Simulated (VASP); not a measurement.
Here is a VASP 6.6.1 calculation.

Contents of POSCAR:

```
HgS
1.0
    0.0000000000      2.7573210833      2.7573210833
    2.7573210833      0.0000000000      2.7573210833
    2.7573210833      2.7573210833      0.0000000000
Hg S
1 1
Direct
    0.0000000000      0.0000000000      0.0000000000
    0.5000000000      0.5000000000      0.5000000000
```

Contents of INCAR.step1:

```
ALGO     = Normal         # electronic algorithm
EDIFF    = 1E-4           # SCF threshold, eV
ENCUT    = 520            # plane-wave cutoff, eV
GGA      = PE             # functional
ISMEAR   = -1             # smearing method
LASPH    = True           # aspherical terms in the spheres
LCHARG   = False          # write CHGCAR
LREAL    = False          # projectors in reciprocal space
LWAVE    = True           # write WAVECAR
NBANDS   = 16             # bands
NELM     = 80             # most SCF steps
PREC     = Accurate       # precision mode
SIGMA    = 0.02           # smearing width, eV
```

The input INCAR.step2:

```
ALGO     = Normal         # electronic algorithm
EDIFF    = 1E-6           # SCF threshold, eV
ENCUT    = 520            # plane-wave cutoff, eV
ISIF     = 2              # what is computed and relaxed
ISMEAR   = -1             # smearing method
ISTART   = 1            
LASPH    = True           # aspherical terms in the spheres
LCHARG   = True           # write CHGCAR
LELF     = True           # ELF
LMIXTAU  = True         
LREAL    = False          # projectors in reciprocal space
LVHAR    = True         
LWAVE    = False          # write WAVECAR
METAGGA  = R2SCAN         # meta-GGA
NBANDS   = 16             # bands
NELM     = 80             # most SCF steps
PREC     = Accurate       # precision mode
SIGMA    = 0.02           # smearing width, eV
```

File KPOINTS:

```
k-points
0
Gamma
  8 8 8
```

Potentials or basis: VASP PAW PBE potentials, release 64 (Hg, S).

Run with:

```console
$ cat potpaw_PBE.64/Hg/POTCAR potpaw_PBE.64/S/POTCAR > POTCAR
$ cp INCAR.step1 INCAR
$ mpirun -np 1 vasp_std > vasp.out
$ cp INCAR.step2 INCAR
$ mpirun -np 1 vasp_std > vasp.out
```

(1) Estimate the pressure.

(2) Estimate the band gap on the k mesh.

Answers

(1) 0.5 GPa.

(2) none (metal or under the smearing width).

Caveat: the PAW data sets were made with another functional, which shifts forces and pressure a little.

Cost: the r2SCAN single point behind this (2 atoms in its input) needed 53 s of wall time on one MPI rank of Intel Xeon Platinum 8488C (Sapphire Rapids). The host was shared with other jobs, which can slow a run.
